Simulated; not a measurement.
**Phonon dispersion of Ga2O3**

Level of theory: DFT PBE, scalar-relativistic, plane waves, PAW. Settings: 420 eV plane-wave cutoff, Γ-centred 10×8×8 mesh, fixed occupations. No spin polarisation. Phonons by linear response, acoustic sum rule imposed.

The cell, relaxed at this level:
```
Ga O
1.0
     3.09323    0.00000    0.00000
     0.00000    1.98519    4.80226
     0.00000   -1.98519    4.80226
Ga O
2 3
Direct
  0.00000 0.10102 0.10102
  0.50000 0.78176 0.78176
  0.00000 0.66122 0.66122
  0.50000 0.97389 0.97389
  0.50000 0.24221 0.24221
```

The cell was found from a structure generator's guess, not taken from experiment. The q mesh is coarse, so values between its points are rough.

Force constants from linear response on a 2×2×2 q mesh.

Path: Γ–Y–C0 | SIGMA0–Γ–Z–A0 | E0–T–Y | Γ–S–R–Z–T. Only the points of the 2×2×2 mesh were computed; the rest is interpolation, which is rough on so few points. On the mesh no mode is imaginary. Distance along the path (Å⁻¹), then the branches (cm⁻¹, negative for imaginary; the LO field is included):
```
0.000  0 0 0 164 177 236 274 331 332 385 409 538 556 636 764
0.164  22 26 68 161 177 236 278 322 329 384 410 538 557 636 764
0.327  40 50 130 154 176 236 288 298 325 382 412 537 560 636 763
0.491  53 67 147 175 183 237 265 297 320 379 414 536 562 636 762
0.654  57 74 144 174 225 229 238 301 318 378 415 536 562 636 761
0.818  71 88 143 173 221 234 239 302 340 378 422 535 551 638 757
0.982  97 117 142 172 209 238 252 304 379 380 444 529 532 638 747
1.146  118 142 143 172 197 238 269 306 382 408 477 512 529 633 734
1.310  122 136 152 174 204 235 284 305 385 424 480 526 528 626 721
1.426  116 118 159 173 217 232 294 302 387 431 473 526 547 622 714
1.658  70 102 152 166 222 239 292 309 388 426 463 528 576 620 705
1.889  23 72 100 166 210 255 281 321 387 406 462 534 591 629 701
2.121  -10 26 35 164 184 271 275 325 385 390 463 538 594 641 699
2.237  0 0 0 167 177 236 286 326 331 388 464 507 636 636 698
2.491  22 58 93 174 194 236 309 314 346 387 461 511 628 633 697
2.744  68 99 166 170 233 241 285 353 387 390 457 521 605 626 696
2.998  120 123 156 211 228 242 283 376 394 450 464 530 568 616 695
3.252  133 150 162 186 225 244 294 379 399 471 496 532 536 610 695
3.484  143 144 174 186 231 253 300 382 383 440 489 497 560 635 693
3.716  154 160 179 190 244 270 316 320 386 423 438 491 583 660 690
3.947  167 171 176 198 247 254 298 330 368 404 446 487 589 665 690
4.179  158 160 183 206 251 258 295 335 371 415 443 494 584 655 694
4.261  151 154 184 207 247 269 298 335 383 421 439 498 580 649 695
4.425  136 142 182 203 234 263 332 344 410 430 443 507 566 635 696
4.589  129 132 171 191 222 251 330 400 420 425 486 514 543 617 695
4.753  129 132 155 177 217 245 329 416 424 460 510 519 524 596 694
4.962  128 135 152 175 218 244 325 413 425 472 479 518 546 590 696
5.216  117 142 160 171 224 235 296 398 418 426 449 518 578 588 712
5.470  99 131 158 168 223 232 255 359 360 415 420 534 557 618 737
5.723  73 78 147 174 224 231 237 310 323 383 415 539 559 634 758
5.851  0 0 0 164 179 272 274 326 385 385 451 538 582 640 715
6.064  27 45 62 164 192 264 277 323 386 390 456 537 575 639 715
6.279  59 83 120 163 214 249 287 310 386 406 465 532 560 634 715
6.493  85 108 161 168 225 239 289 297 387 425 470 528 550 625 715
6.707  94 118 160 193 224 238 276 302 387 435 470 526 547 621 715
6.961  92 134 173 211 233 237 271 303 393 427 458 501 563 634 711
7.215  111 149 184 232 253 264 273 280 398 430 434 475 580 652 702
7.468  150 158 178 226 250 252 287 316 373 415 452 475 587 661 693
7.722  166 169 180 220 232 242 298 332 368 409 447 488 588 663 690
7.936  160 162 180 210 235 264 298 327 384 408 442 491 586 661 691
8.150  148 153 179 196 234 265 312 341 391 435 441 495 576 651 692
8.364  140 144 172 188 229 250 299 383 389 444 498 498 555 630 694
8.579  133 150 162 186 225 244 294 379 399 471 496 532 536 610 695
8.742  132 150 158 187 224 244 296 388 402 471 496 532 534 607 695
8.906  131 148 150 185 221 244 307 404 408 471 496 529 532 600 695
9.069  130 138 150 178 218 244 322 414 418 473 497 522 531 594 694
9.233  129 134 151 175 217 244 329 416 424 475 497 519 531 592 694
```

The PBE phonon run behind this took 36 min (wall time) on one thread of Intel Xeon 6975P-C (Granite Rapids), with a peak memory of 2.2 GiB. The command was `dft run input.yaml --threads 1 --pin off --max-ram 2560MiB --backend cpu --events-out ev --progress --plain --runs-dir out`. The host was shared, and the program was a development build.
